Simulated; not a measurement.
ZrOs (CsCl-type structure)

Method: PBE, scalar-relativistic; no spin polarisation; PAW, 420 eV, Γ-centred 10×10×10 mesh, 0.05 eV Gaussian smearing; PAW files: the program's generated set soft_2.

```
Zr Os
1.0
     3.28107    0.00000    0.00000
     0.00000    3.28107    0.00000
     0.00000    0.00000    3.28107
Zr Os
1 1
Cartesian
  0.0000 0.0000 0.0000
  1.6405 1.6405 1.6405
```

The start was a prototype's sites filled with these elements; the Crystallography Open Database holds the compound in this structure.

Task: Which orbitals carry the states at the Fermi level, and how many states are there?

Result: Within 0.1 eV of it: Zr 4d 48 %, Os 5d 43 % (shares among the projected shells). The density of states at the Fermi level is about 0.44 states/eV per cell, averaged over 0.3 eV.

Density of states (tetrahedra, averaged over 0.5 eV; states/eV per cell of 2 atoms; energy in eV from the Fermi level):

```json
{"E (eV)": "-6.60", "DOS": "0.20"}
{"E (eV)": "-6.10", "DOS": "0.28"}
{"E (eV)": "-5.60", "DOS": "0.75"}
{"E (eV)": "-5.10", "DOS": "1.35"}
{"E (eV)": "-4.60", "DOS": "1.70"}
{"E (eV)": "-4.10", "DOS": "2.56"}
{"E (eV)": "-3.60", "DOS": "2.04"}
{"E (eV)": "-3.10", "DOS": "3.75"}
{"E (eV)": "-2.60", "DOS": "2.65"}
{"E (eV)": "-2.10", "DOS": "3.68"}
{"E (eV)": "-1.60", "DOS": "2.60"}
{"E (eV)": "-1.10", "DOS": "1.53"}
{"E (eV)": "-0.60", "DOS": "0.50"}
{"E (eV)": "-0.10", "DOS": "0.44"}
{"E (eV)": "0.40", "DOS": "0.72"}
{"E (eV)": "0.90", "DOS": "3.02"}
{"E (eV)": "1.40", "DOS": "2.95"}
{"E (eV)": "1.90", "DOS": "2.68"}
{"E (eV)": "2.40", "DOS": "2.50"}
{"E (eV)": "2.90", "DOS": "0.99"}
{"E (eV)": "3.40", "DOS": "0.86"}
{"E (eV)": "3.90", "DOS": "1.47"}
```

No spin–orbit coupling, a notable omission for heavy elements.

The PBE single point behind this (2 atoms in its input) needed 11 s of wall time on 2 threads of Arm Neoverse V1, with a peak memory of 0.34 GiB. The command was `dft run input.yaml --threads 2 --pin off --max-ram 2662MiB --backend cpu --events-out ev --progress --plain --runs-dir out`. The host was shared, and the program was a development build.
